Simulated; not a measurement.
Molecular dynamics on a 2×2×2 supercell (16 atoms) of CaSe (CsCl type), relaxed with r2SCAN. Forces come from r2SCAN: a Nosé-Hoover thermostat at fixed volume, 1000 K, steps of 1 fs. Classical nuclei, no spin polarisation; a few dozen steps show the first response, not equilibrium. The structure comes from a prototype and may be hypothetical.

```yaml
crystal:
  lattice:
    - [7.2695698378, 0.0, 0.0]
    - [0.0, 7.2695698378, 0.0]
    - [0.0, 0.0, 7.2695698378]
  atoms:
    - { symbol: Ca, position: [0.0, 0.0, 0.0] }
    - { symbol: Se, position: [0.25, 0.25, 0.25] }
    - { symbol: Ca, position: [0.0, 0.0, 0.5] }
    - { symbol: Se, position: [0.25, 0.25, 0.75] }
    - { symbol: Ca, position: [0.0, 0.5, 0.0] }
    - { symbol: Se, position: [0.25, 0.75, 0.25] }
    - { symbol: Ca, position: [0.0, 0.5, 0.5] }
    - { symbol: Se, position: [0.25, 0.75, 0.75] }
    - { symbol: Ca, position: [0.5, 0.0, 0.0] }
    - { symbol: Se, position: [0.75, 0.25, 0.25] }
    - { symbol: Ca, position: [0.5, 0.0, 0.5] }
    - { symbol: Se, position: [0.75, 0.25, 0.75] }
    - { symbol: Ca, position: [0.5, 0.5, 0.0] }
    - { symbol: Se, position: [0.75, 0.75, 0.25] }
    - { symbol: Ca, position: [0.5, 0.5, 0.5] }
    - { symbol: Se, position: [0.75, 0.75, 0.75] }
kpoints:
  mp_grid: { grid: [2, 2, 2] }
hamiltonian:
  xc: r2scan
scf:
  occupations: { method: fermi_dirac, width: 0.086 }
md:
  ensemble: nvt_nose_hoover
  temperature: 1000
  timestep: 1.0
  n_steps: 30
  initial_velocities: maxwell_boltzmann
  seed: 2545
```

Run as `dft run input.yaml --threads 4 --pin off --max-ram 3686MiB --backend cpu --events-out ev --progress --plain --runs-dir out`. It ended after 7.6 min on 4 threads of Arm Neoverse N1, with other jobs on the host, load about 1.0 per core; peak host memory 2.3 GiB.

```tsv
step	t (fs)	T (K)	free energy F from step 0 (meV/atom)	kinetic energy (meV/atom)	largest force (eV/Å)
0	0	1000	0.0	121.2	0.00
1	1	999	0.1	121.1	0.05
2	2	998	0.3	120.9	0.10
3	3	995	0.6	120.6	0.14
4	4	991	1.1	120.1	0.19
5	5	986	1.7	119.5	0.24
6	6	980	2.4	118.8	0.28
7	7	973	3.2	118.0	0.33
8	8	965	4.2	117.0	0.37
9	9	957	5.3	115.9	0.42
10	10	947	6.5	114.7	0.46
11	11	936	7.7	113.5	0.50
12	12	925	9.1	112.1	0.55
13	13	913	10.6	110.6	0.59
14	14	900	12.1	109.1	0.63
15	15	887	13.8	107.5	0.67
16	16	873	15.5	105.8	0.71
17	17	859	17.2	104.1	0.75
18	18	844	19.0	102.3	0.79
19	19	829	20.8	100.5	0.82
20	20	814	22.7	98.7	0.86
21	21	799	24.5	96.8	0.89
22	22	784	26.4	95.0	0.92
23	23	768	28.3	93.1	0.95
24	24	753	30.2	91.3	0.97
25	25	738	32.0	89.5	1.00
26	26	724	33.9	87.7	1.02
```

The temperature goes from 1000 K to 724 K in 26 fs. The thermostat hasn't had time to restore it. By the last step the atoms have moved 0.16 Å in the root mean square, the drift of the whole cell taken out, 0.25 Å at most. The job's limit cut the run after 26 of 30 steps.

Positions (Å) and forces (eV/Å) at step 26:
```
Ca  -0.235  -0.073   0.060     0.215   0.760  -0.453
Se   1.804   1.903   1.835    -0.206  -0.056  -0.292
Ca   0.010  -0.151   3.505    -0.275   0.761   0.547
Se   1.700   1.772   5.368     0.628  -0.591   0.034
Ca   0.170   3.683  -0.050    -0.706  -0.570  -0.264
Se   1.904   5.501   1.811    -0.315   0.076   0.440
Ca   0.050   3.670   3.452    -0.263  -0.689   0.498
Se   1.853   5.292   5.513     0.241   0.356  -0.267
Ca   3.500  -0.195   0.110     0.173   0.847  -0.456
Se   5.329   1.873   1.799     0.030  -0.528   0.358
Ca   3.558   0.062   3.675     0.385   0.336   0.257
Se   5.582   1.923   5.527    -0.573   0.156  -0.199
Ca   3.584   3.609  -0.030     0.700  -0.710   0.216
Se   5.474   5.424   1.775     0.080  -0.056   0.195
Ca   3.652   3.675   3.768     0.282  -0.327  -0.208
Se   5.559   5.520   5.475    -0.396   0.233  -0.406
```
